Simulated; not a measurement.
**Au started on a Si site in diamond Si, 64 atoms, charge −1**

The calculation used an electronic-structure code, DFT, PBEsol, PAW, plane waves.

Command:

```sh
dft run in.yaml --threads 7 --pin off --max-ram 13300MiB --runs-dir r --events-out ev --progress --plain
```

The input less its lattice and atoms:

```yaml
crystal:
  symmetry: { detect: false }
kpoints:
  mp_grid: { grid: [1, 1, 1], shift: [0.25, 0.25, 0.25] }
hamiltonian:
  xc: pbesol
total_charge: -1
scf:
  occupations: { method: fermi_dirac, width: 0.01 }
relax:
  f_tol: 0.03
  max_steps: 80
  escape_saddle: false
  adjacent_minimum: "off"
output:
  forces: true
  eigenvalues: true
  populations: true
  charged_corrections: { epsilon: 11.7 }
```

Start:

```
Si Au
1.0
    10.86558    0.00000    0.00000
     0.00000   10.86558    0.00000
     0.00000    0.00000   10.86558
Si Au
63 1
Direct
  0.00184 0.00139 0.00074
  0.99859 0.00360 0.50184
  0.00084 0.50063 0.00091
  0.00231 0.49946 0.50165
  0.50044 0.99926 0.00264
  0.49936 0.99816 0.49505
  0.50017 0.49694 0.00006
  0.12689 0.12620 0.12318
  0.12324 0.12396 0.62328
  0.12720 0.62453 0.12584
  0.12376 0.62766 0.62379
  0.62693 0.12161 0.12519
  0.62943 0.12640 0.62934
  0.62491 0.62852 0.12348
  0.62715 0.62519 0.62567
  0.24900 0.25149 0.00021
  0.24919 0.24862 0.49744
  0.25123 0.74862 0.00014
  0.24988 0.75212 0.49886
  0.74909 0.24875 0.99883
  0.75124 0.25152 0.49961
  0.75047 0.74696 0.99565
  0.75132 0.74808 0.50285
  0.37615 0.37509 0.12514
  0.37545 0.37572 0.62203
  0.37956 0.87640 0.12532
  0.37406 0.87563 0.62271
  0.87457 0.37533 0.12501
  0.87532 0.37610 0.62492
  0.87591 0.87356 0.12606
  0.87688 0.87277 0.62467
  0.24933 0.00164 0.25130
  0.24839 0.99895 0.74764
  0.25150 0.49636 0.24822
  0.24853 0.50075 0.75559
  0.74828 0.00299 0.24936
  0.74980 0.00172 0.74799
  0.74901 0.49809 0.25224
  0.75203 0.49896 0.75025
  0.37647 0.12249 0.37524
  0.37560 0.12776 0.87505
  0.37449 0.62673 0.37439
  0.37684 0.62482 0.87481
  0.87617 0.12696 0.37507
  0.87395 0.12447 0.87653
  0.87510 0.62650 0.37776
  0.87743 0.62310 0.87685
  0.00461 0.25058 0.25106
  0.99923 0.25200 0.74972
  0.00188 0.75052 0.24959
  0.00067 0.75196 0.75128
  0.49771 0.25150 0.25250
  0.49706 0.25303 0.75218
  0.50520 0.74921 0.25005
  0.49885 0.74704 0.74825
  0.12664 0.37580 0.37740
  0.12527 0.37427 0.87517
  0.12489 0.87444 0.37423
  0.12494 0.87587 0.87497
  0.62602 0.37400 0.37406
  0.62542 0.37572 0.87371
  0.62636 0.87575 0.37348
  0.62262 0.87599 0.87465
  0.50139 0.50147 0.49996
```

Steps:

| step | energy less the first (eV) | largest force component (eV/Å) |
| --- | --- | --- |
| start | 0.000 | 0.920 |
| 1 | -0.513 | 0.254 |
| 2 | -0.551 | 0.044 |
| 3 | -0.553 | 0.064 |
| 4 | -0.572 | 0.323 |
| 5 | -0.601 | 0.283 |
| 6 | -0.626 | 0.084 |
| 7 | -0.628 | 0.026 |

A structure on the way, about -0.55 eV from the start:

```
Si Au
1.0
    10.86558    0.00000    0.00000
     0.00000   10.86558    0.00000
     0.00000    0.00000   10.86558
Si Au
63 1
Direct
  0.00052 0.99988 0.00002
  0.00023 0.00001 0.50171
  0.00021 0.50214 0.99971
  0.00065 0.49990 0.49987
  0.50219 0.00001 0.99979
  0.50047 0.00006 0.49995
  0.50049 0.49988 0.00008
  0.12539 0.12558 0.12526
  0.12464 0.12422 0.62496
  0.12489 0.62467 0.12434
  0.12618 0.62501 0.62493
  0.62518 0.12467 0.12448
  0.62518 0.12577 0.62513
  0.62540 0.62530 0.12553
  0.62923 0.62838 0.62785
  0.25058 0.25057 0.00018
  0.24901 0.24864 0.50106
  0.25099 0.74909 0.99960
  0.25170 0.74904 0.49875
  0.74978 0.25060 0.99979
  0.74923 0.25155 0.49917
  0.75027 0.74997 0.99939
  0.75162 0.75100 0.50299
  0.37575 0.37542 0.12569
  0.37332 0.37203 0.62178
  0.37552 0.87586 0.12447
  0.37681 0.87376 0.62521
  0.87596 0.37554 0.12482
  0.87448 0.37638 0.62535
  0.87514 0.87475 0.12518
  0.87632 0.87599 0.62488
  0.25076 0.00050 0.25024
  0.25107 0.99970 0.74947
  0.24949 0.50086 0.24881
  0.25177 0.49882 0.74883
  0.74978 0.99990 0.25031
  0.75012 0.99981 0.74986
  0.74932 0.49938 0.25117
  0.75122 0.50319 0.75063
  0.37573 0.12594 0.37559
  0.37562 0.12498 0.87577
  0.37350 0.62230 0.37187
  0.37692 0.62498 0.87371
  0.87587 0.12525 0.37512
  0.87528 0.12539 0.87493
  0.87463 0.62530 0.37623
  0.87615 0.62491 0.87554
  0.00065 0.25093 0.25050
  0.00009 0.25043 0.74942
  0.00020 0.74929 0.25026
  0.00025 0.74996 0.74988
  0.50105 0.24896 0.24889
  0.49919 0.25106 0.74954
  0.49934 0.74975 0.25074
  0.50372 0.75045 0.75044
  0.12659 0.37548 0.37541
  0.12522 0.37545 0.87541
  0.12524 0.87556 0.37509
  0.12604 0.87471 0.87488
  0.62209 0.37304 0.37260
  0.62580 0.37636 0.87389
  0.62590 0.87399 0.37624
  0.62497 0.87579 0.87561
  0.50315 0.50364 0.50377
```

End:

```
Si Au
1.0
    10.86558    0.00000    0.00000
     0.00000   10.86558    0.00000
     0.00000    0.00000   10.86558
Si Au
63 1
Direct
  0.00063 0.99986 0.99956
  0.00094 0.00005 0.50157
  0.00084 0.50166 0.00020
  0.00058 0.49991 0.49957
  0.50280 0.99972 0.00027
  0.50053 0.00009 0.49955
  0.50052 0.49987 0.99965
  0.12287 0.12627 0.12672
  0.12449 0.12499 0.62485
  0.12499 0.62491 0.12511
  0.12952 0.62303 0.62341
  0.62567 0.12498 0.12459
  0.62427 0.12463 0.62726
  0.62505 0.62762 0.12328
  0.62647 0.62979 0.62855
  0.24842 0.24918 0.00012
  0.25117 0.24910 0.50305
  0.25049 0.74912 0.99930
  0.25695 0.74551 0.49736
  0.75047 0.25115 0.00073
  0.74344 0.25438 0.50089
  0.75230 0.74998 0.99829
  0.74996 0.75120 0.50328
  0.37370 0.37553 0.12362
  0.38236 0.36417 0.62626
  0.37451 0.87864 0.12187
  0.37682 0.87396 0.62489
  0.87506 0.37646 0.12683
  0.87297 0.37745 0.62495
  0.87561 0.87533 0.12536
  0.87729 0.87494 0.62400
  0.24896 0.00007 0.24972
  0.25031 0.99936 0.74902
  0.25183 0.50264 0.24919
  0.25534 0.49670 0.74722
  0.75063 0.00134 0.25067
  0.75178 0.99925 0.74925
  0.74481 0.50139 0.25242
  0.74945 0.50387 0.75038
  0.37380 0.12448 0.37567
  0.37440 0.12128 0.87916
  0.38498 0.62452 0.36416
  0.37662 0.62497 0.87361
  0.87451 0.12743 0.37666
  0.87529 0.12559 0.87503
  0.87321 0.62534 0.37691
  0.87738 0.62404 0.87452
  0.00057 0.25309 0.25315
  0.99880 0.25085 0.74861
  0.99931 0.74886 0.25065
  0.00212 0.74834 0.74810
  0.49694 0.24724 0.24675
  0.49855 0.24455 0.75732
  0.49973 0.75666 0.24453
  0.50312 0.75235 0.75218
  0.12951 0.37678 0.37682
  0.12573 0.37518 0.87368
  0.12675 0.87291 0.37542
  0.12579 0.87407 0.87400
  0.61411 0.37384 0.37084
  0.62603 0.37565 0.87448
  0.62636 0.87521 0.37528
  0.62678 0.87647 0.87596
  0.49889 0.50395 0.50635
```

Self-consistency was reached.

Time: 4.2 min of wall time on 7 threads of a Neoverse-V2 processor, on a host shared with other runs; peak host memory 1.9 GiB.

How much energy did the relaxation gain, and which atom moved most?

0.63 eV in 7 steps, from a start with small random displacements; atom 42 (Si) moved 0.16 Å, the median atom 0.04 Å (drift of the whole cell removed).

The run had no spin, and a state with a moment may lie lower. The one k point has no symmetry partners, which can distort the end along one axis.
